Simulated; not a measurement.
**Zn₂S, before and after**

A trial structure of Zn₂S was built thus: species swapped into a database cell of Ta2Se (P4/nmm, No. 129), with Zn on the Ta sites and S on the Se sites. The dimensions are guesses.

POSCAR.start

```
Zn S
1.0
     3.21269    0.00000    0.00000
     0.00000    3.21269    0.00000
     0.00000    0.00000    9.72315
Zn S
4 2
Direct
  0.50000 0.00000 0.76683
  0.00000 0.50000 0.23317
  0.00000 0.50000 0.92566
  0.50000 0.00000 0.07434
  0.00000 0.50000 0.64781
  0.50000 0.00000 0.35219
```

These are results of DFT PBE, scalar-relativistic, plane waves, PAW, not measurements. Cutoff 420 eV, Gaussian smearing, Γ-centred meshes. Cell and atoms relax first on a coarse mesh, the cell is then made exact in the group found at 0.06 to 0.08 Å, and last on a converged mesh; the steps can't lower the symmetry of their start. No spin polarisation.

POSCAR.end

```
Zn S
1.0
     3.51188    0.00000    0.00000
     0.00000    3.51188    0.00000
     0.00000    0.00000    8.48374
Zn S
4 2
Direct
  0.50000 0.00000 0.65484
  0.00000 0.50000 0.34516
  0.00000 0.50000 0.95705
  0.50000 0.00000 0.04295
  0.00000 0.50000 0.66655
  0.50000 0.00000 0.33345
```

The symmetry stays P4/nmm (No. 129). The volume per atom grows by 4.3 %, from 16.7 to 17.4 Å³. The shortest distance goes from 2.55 Å (Zn–S) to 2.46 Å (Zn–S). The ratio c/a of the conventional cell changes by a factor of 0.80.

- Volume per atom: 17.44 Å³
- Density: 5.17 g/cm³
- Energy over the elements: −0.26 eV/atom
- Gap on the 10×10×4 mesh of the 6-atom cell: 0 eV (a metal)

Energies over the elements count from the elements' standard structures at the same level, with no fitted energy shifts.

The last run used Gaussian smearing of 0.10 eV. The reference form of S is held partly by dispersion forces, which this level lacks. A structure relaxed within its symmetry needn't be a true minimum. Another cell of the same search, in C2, lies 156 meV/atom lower, so this cell isn't the stable form at this level.

Timing: 3 of the runs behind this (PBE cell relaxation; inputs of 6 to 9 atoms) took 63 s to 2.6 min of wall time each, on 1 to 4 threads of Arm Neoverse V2. Launch command of the longest: `dft run input.yaml --threads 4 --pin off --max-ram 10240MiB --backend cpu --events-out ev --progress --plain --runs-dir out`. The hosts were shared with other jobs. The program was a development build.
